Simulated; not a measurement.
## GdP in the rocksalt structure

Computed with an electronic-structure code (plane waves, PAW, 500 eV cutoff): r²SCAN, scalar-relativistic, collinear spin, Γ-centred 10×10×10 mesh, 0.05 eV Gaussian smearing; PAW files: the program's generated set soft_2.

```xyz
2
Lattice="0.0000 2.8706 2.8706 2.8706 0.0000 2.8706 2.8706 2.8706 0.0000" Properties=species:S:1:pos:R:3 pbc="T T T"
Gd    2.8706    2.8706    2.8706
P     0.0000    0.0000    0.0000
```

The cell was built from a prototype; rock salt is the usual structure of such lanthanide and actinide compounds.

Magnetic state: ferromagnetic, site spin moments Gd 7.00; P -0.11 μB.

The run above is the reference. The same cell was run again with other input settings; several of them aren't fit for production, so the rows show the settings' effect and aren't properties of the material.

| keys changed | outcome | ΔE (meV/atom) | P (GPa) | gap on the mesh (eV) | cell moment (μB) | largest force component (eV/Å) | SCF iterations | rough core-seconds | new warnings |
| --- | --- | --- | --- | --- | --- | --- | --- | --- | --- |
| none (reference) | converged | 0.0 | 0.1 | metal | 7.00 | 0.000 | – | – | – |
| scf.convergence.dr2_threshold: 0.0001; hamiltonian.hubbard: {"sites": [{"species": "Gd", "l": "f", "u_eff": 3.0}], "double_counting": "fll"} | converged | – | 0.3 | metal | 7.00 | 0.000 | 9 | 18 | filled band counts differ across k points; force scf threshold loose; stress scf threshold loose |
| basis.xc_grid: 4 | converged | 0.0 | 0.1 | metal | 7.00 | 0.000 | 12 | 14 | – |
| scf.algorithm: "direct_min" | converged | 0.0 | 0.1 | metal | 7.00 | 0.000 | 12 | 50 | – |

These changes also left energy (to 0.1 meV/atom), pressure, gap, moment and forces as in the reference: scf.initial_density.chi_scale: 0.1; scf.mixing.preconditioner: "resta" | scf.occupations.method: "gaussian" → "cold"; scf.occupations.width: 0.05 → 0.005 | scf.n_extra_bands: 8.

ΔE is the energy with the smearing extrapolated to zero. It is left out where the change alters the Hamiltonian or the spin treatment. The varied runs start from atomic densities (corrected by the program's trained start where that serves), with the default search for lower states unless a row changes it, while the reference went on from a saved state, so a magnet may end in another state whatever the setting.

Task: What happens with these changes: scf.algorithm: "direct_min"; basis.ecutwfc: 500 → "300 eV"?

Result: outcome converged, ΔE (meV/atom) 164.6, P (GPa) 0.1, gap on the mesh (eV) metal, cell moment (μB) 7.00, largest force component (eV/Å) 0.000, SCF iterations 10, rough core-seconds 24, new warnings cutoff below recommended.

1 further run (cut off, refused for memory, with changed atoms or starts, or in doubt) is left out.

Of the reference: Without a U the 4f levels of Gd lie too near the Fermi level, so their share of the states there, and what hangs on it, is overstated. No spin–orbit coupling, a notable omission for heavy elements. The run wasn't fully tested for a lower electronic state. Site moments are of spin, integrated over atomic spheres. The moments were started parallel, and the real magnetic order may be another.

Hardware for the timed runs behind this: 2 threads of Intel Xeon Platinum 8488C (Sapphire Rapids). The hosts were shared with other jobs. The program was a development build.
